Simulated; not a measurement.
Level of theory: DFT PBE, scalar-relativistic, plane waves, PAW. All cells share a 420 eV cutoff and Γ-centred k meshes spaced about 0.3 Å⁻¹ or finer (0.25 for metals, 2π included). No spin polarisation. Cell and atoms relax within the symmetry of the start, first on a coarse mesh.

One candidate of a structure search for Hf3Ge was built on the sites of a database cell of Tb3Mg (P4/mmm), with a guessed size:

```xyz
4
Lattice="3.3867 0.0000 0.0000 0.0000 3.3867 0.0000 0.0000 0.0000 8.5811" Properties=species:S:1:pos:R:3 pbc="T T T"
Hf    1.6933    1.6933    6.5748
Hf    0.0000    0.0000    4.2906
Hf    1.6933    1.6933    2.0063
Ge    0.0000    0.0000    0.0000
```

Q: What does it relax into?

A: It goes from P4/mmm at 24.6 Å³/atom to P4/mmm at 20.2 Å³/atom. Conventional cell: a = 3.550 Å, c = 6.426 Å. Hf on a site of symmetry 4mm is surrounded by 4 Ge at 2.90 Å, 5 Hf at 2.91–3.06 Å and 5 Hf at 3.51–3.55 Å; around Hf on a site of symmetry 4/mmm lie 8 Hf at 3.06 Å, 2 Ge at 3.21 Å and 4 Hf at 3.55 Å; around Ge lie 8 Hf at 2.90 Å, 2 Hf at 3.21 Å and 4 Ge at 3.55 Å.

```xyz
4
Lattice="3.5503 0.0000 0.0000 0.0000 3.5503 0.0000 0.0000 0.0000 6.4256" Properties=species:S:1:pos:R:3 pbc="T T T"
Hf    1.7751    1.7751    4.9698
Hf    0.0000    0.0000    3.2128
Hf    1.7751    1.7751    1.4558
Ge    0.0000    0.0000    0.0000
```

Q: Compare it with the best structure found for Hf3Ge at this level.

A: It lies 153 meV/atom above the lowest cell, which is no proven ground state. Space group Cmcm (No. 63), orthorhombic, a = 3.596 Å, b = 10.717 Å, c = 8.563 Å. Hf on a site of symmetry m2m has 2 Ge at 2.84 Å, 1 Ge at 3.16 Å, 8 Hf at 3.17–3.30 Å and 4 Hf at 3.60–3.71 Å; Hf on a site of symmetry m is surrounded by 3 Ge at 2.75–2.85 Å, 7 Hf at 2.99–3.30 Å and 4 Hf at 3.59–3.71 Å; Ge is surrounded by 8 Hf at 2.75–2.85 Å, 1 Hf at 3.16 Å and 2 Ge at 3.60 Å. Counting Hf atoms around Ge (those within 1.25 times the shortest such distance or 1.15 times the sum of covalent radii; a plus sign parts nearer from farther groups), the guess's end has Ge 8+2 and the lowest cell has Ge 8+1. The lowest cell has 20.6 Å³/atom and no gap on its mesh; the guess's end has none either.

These runs have no spin–orbit coupling, which can matter for Hf. The guess's end is held by its symmetry and can be a saddle point. Some candidate types were left out of the draw beforehand, so a known form may be missing.

Time and hardware: 3 of the runs behind this (PBE cell relaxation; inputs of 4 to 8 atoms) took 38 s to 4.3 min of wall time each, on one thread of Intel Xeon 6975P-C (Granite Rapids). Launch command: `dft run input.yaml --threads 1 --pin off --max-ram 2560MiB --backend cpu --events-out ev --progress --plain --runs-dir out`. The hosts were shared with other jobs. The program was a development build.
